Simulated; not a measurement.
input.yaml

```yaml
crystal:
  lattice:
    - [3.1066248003, 0.0, 0.0]
    - [-1.5533124002, 2.6904159971, 0.0]
    - [0.0, 0.0, 4.8160059414]
  atoms:
    - { symbol: Ge, position: [0.3333333333, 0.6666666667, 0.25] }
    - { symbol: Ge, position: [0.6666666667, 0.3333333333, 0.75] }
hamiltonian:
  xc: pbe
  pseudopotentials:
    kind: paw
    paw:
      Ge: "pseudopotentials/Ge.paw"
basis:
  ecutwfc: 420
  fft_grid_basis: typed
kpoints:
  mp_grid: { grid: [19, 19, 11], shift: [0, 0, 0] }
magnetization:
  spin_polarized: false
scf:
  occupations: { method: fermi_dirac, width: 0.1 }
output:
  stress: true
```

Output

```
Engine: dft, x86_64-unknown-linux-gnu
Pseudopotentials: kind: paw
Pseudopotential: Ge, paw, valence charge 14, recommended cutoff 420 eV (normal) 
Functional definition: PBE
  parameter kappa = 0.804
  parameter beta = 0.06672455060314922
  exchange = pbe_x(kappa = kappa, mu = beta*pi^2/3)
  correlation = pbe_c(beta = beta)
Crystal: 2 atoms, lattice volume = 40.253 Å³
Basis set: ecut = 420 eV, 761 PW (Γ)
Bands: 18, of which v1, the nominal top of the filled ones, is band 14 counted from 1 (13 counted from 0)
Symmetry: 24 space group operations
Space group: P63/mmc (ITA 194), of the structure as read, at distance tolerance 3.4e-5 Å
k-points: 240 of 3971
Non-local potential: Ge, projectors of the file, l = 0: 2, l = 1: 2, l = 2: 3, l = 3: 1
PAW form: soft (Blöchl's): semilocal exchange-correlation on the pseudo side does not see the compensation charge
PAW one-centre angular grid: Ge, 590 points (default); XC on 64 Gauss nodes
Initial density: superposition of atomic densities (neutral atoms: chi_scale 0, normalization atom), corrected by the library's trained network
Initial wavefunctions: pseudopotential atomic-orbital guess
Functional: x = pbe(κ = 0.804, μ = 0.2195149727645171), c = pbe(β = 0.06672455060314922)
SCF iter   1: F=—  HF=-8589.296343 eV  |F-HF|=—  |Δ(HF+E_count)|=         —  Δρ=1.58e-3  dr2=8.22e-4  ethr=1.77e-3  ⟨swp⟩=4.8  Hψ=17489  notcnv=0
SCF iter   2: F=—  HF=-8589.295933 eV  |F-HF|=—  |Δ(HF+E_count)|=   4.10e-4  Δρ=1.01e-3  dr2=3.93e-4  ethr=2.93e-6  ⟨swp⟩=3.0  Hψ=9856  notcnv=0
SCF iter   3: F=—  HF=-8589.296000 eV  |F-HF|=—  |Δ(HF+E_count)|=   6.70e-5  Δρ=5.18e-4  dr2=5.13e-5  ethr=1.40e-6  ⟨swp⟩=2.0  Hψ=7629  notcnv=0
SCF iter   4: F=—  HF=-8589.295931 eV  |F-HF|=—  |Δ(HF+E_count)|=   6.89e-5  Δρ=1.48e-4  dr2=3.69e-6  ethr=1.83e-7  ⟨swp⟩=2.0  Hψ=7654  notcnv=0
iter 5 did not close the SCF: its close was put off for the readings that it lacked (scf_convergence_deferred on its scf_iter line)
SCF iter   5: F=-8589.295928 eV  HF=-8589.295928 eV  |F-HF|=2.43e-8  |Δ(HF+E_count)|=   3.80e-6  Δρ=1.62e-5  dr2=4.57e-8  ethr=1.32e-8  ⟨swp⟩=2.0  Hψ=7660  notcnv=0
SCF iter   6: F=-8589.295928 eV  HF=-8589.295928 eV  |F-HF|=4.32e-9  |Δ(HF+E_count)|=   6.08e-8  Δρ=3.30e-6  dr2=1.64e-9  ethr=1.63e-10  ⟨swp⟩=2.0  Hψ=13787  notcnv=0
SCF 1 converged in 6 iterations: F = -8589.295928 eV  dr2 = 1.64e-9
SCF converged after 6 iterations
Free energy (F): -8589.295928 eV
Harris-Foulkes:  -8589.295928 eV  (|F-HF|=4.32e-9)
Internal energy: -8589.263282 eV  (E = F + TS)
E sigma→0 (E₀):  -8589.279605 eV
Entropy (-TS):   -0.032646 eV (-16.323 meV/atom)
Fermi energy:    10.155722 eV
--- Per-component energies (eV) ---
  E_band       = -250.578847
  E_kinetic    = 218.706166
  E_local      = -4359.484235  (includes V_loc(G=0)·N_el)
  E_nonlocal   = 829.157257
  E_hartree    = 1899.850972
  E_xc         = -150.456371
  E_vxc        = -127.990593  (∫ρ·V_xc dr)
  E_paw        = -4031.485887  (= ΣΔE_a)
  E_vpaw       = -610.672802  (= ΣTr[D̂ρ^β])
  E_aug_tail   = 0.000649  (compensation charges beyond the density's cutoff)
  E_ewald      = -2995.551834
  E_smearing   = -0.032646  (= −TS)
  E_closure    = 0.000000  (closes the sum)
  Σ components = -8589.295928   (vs F -8589.295928, Δ=0.00e0)
--- Stress (GPa, compression-positive) ---
       -2.983819       0.000000       0.000000
        0.000000      -2.983819       0.000000
        0.000000       0.000000      -0.376155
  P = ⅓ Tr σ = -2.1146 GPa (-21.146 kbar)
```

Cost: the PBE equation of state behind this (2 atoms in its input) needed 12 s of wall time on one thread (processor not recorded). The program was a development build.
